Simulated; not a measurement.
**Is this Mg3Cd2Te5 stable against decomposition?**

The calculation used DFT PBE, scalar-relativistic, plane waves, PAW. All cells share a 420 eV cutoff and Γ-centred k meshes spaced at most about 0.3 Å⁻¹ (2π included). No spin polarisation.

Energies over the elements count from the elements' standard structures at the same level, with no fitted energy shifts.

Temperature and zero-point effects are left out. These runs have no spin–orbit coupling, which can matter for Te. The reference form of Te is held partly by dispersion forces, which this level lacks.

The competitors are the elements and 15 reference phases of this chemical system (from databases or known types, among them CdTe, CdTe2, Mg15Cd, Mg2Cd, Mg3Cd, Mg5Cd, Mg5Te, Mg7Cd), relaxed at the same level; other known phases may be missing.

The candidate was reached from: Mg and Cd ordered on zinc blende sites.

```
Mg Cd Te
1.0
    -2.32016    2.32016   16.33202
     2.32016   -2.32016   16.33202
     2.32016    2.32016  -16.33202
Mg Cd Te
3 2 5
Direct
  0.70069 0.70069 0.00000
  0.29931 0.29931 0.00000
  0.50000 0.50000 0.00000
  0.89964 0.89964 0.00000
  0.10036 0.10036 0.00000
  0.34829 0.84829 0.50000
  0.95101 0.45101 0.50000
  0.54899 0.04899 0.50000
  0.15171 0.65171 0.50000
  0.75000 0.25000 0.50000
```

Task: Is it stable, and against what?

Result: Too close to call. Its formation energy is -0.713 eV/atom. The lowest competing mixture at this composition is this:

```
phase       space group             source  share of atoms  ΔE_f (eV/atom)
 CdTe   F-43m (No. 216)                COD          0.4000          -0.464
 MgTe  P6_3mc (No. 186)  Materials Project          0.6000          -0.883
```

The mixture lies at -0.715 eV/atom, and the candidate lies level with it within the noise. The candidate matches no cell in the subsets of the Crystallography Open Database and the Materials Project at hand.
